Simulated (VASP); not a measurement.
Crystal: MgSe.

```xyz
4
Lattice="4.2533 0.0000 0.0000 -2.1267 3.6835 0.0000 0.0000 0.0000 6.8678" Properties=species:S:1:pos:R:3 pbc="T T T"
Mg    2.1267    1.2278    3.4224
Mg    0.0000    2.4557    6.8563
Se    2.1267    1.2278    6.0220
Se    0.0000    2.4557    2.5881
```

The cell was built by a generator and needn't be a form met in nature.

Base run:

| Item | Value |
| --- | --- |
| Program | VASP 6.6.1 |
| Functional | PBE |
| Potentials or basis | VASP PAW PBE potentials, release 64 (Mg, Se) |
| Cutoff | 520 eV |
| k mesh | 8 × 8 × 4 |
| Occupations | gaussian, width 0.03 eV |
| Spin | no spin polarisation |

Its results: band gap on the k mesh 2.56 eV, direct.

**Question.** The run is repeated on the same cell with these changes: functional from PBE to PBEsol. What comes out?

**Answer.** Band gap on the k mesh 2.42 eV, direct.

Wall times with 4 atoms in the input: PBEsol single point, 11 s; PBE band structure, 21 s. They ran on 4 MPI ranks of Intel Xeon 6975P-C (Granite Rapids). The times give a sense of scale, and aren't a controlled comparison. The hosts were shared with other jobs.
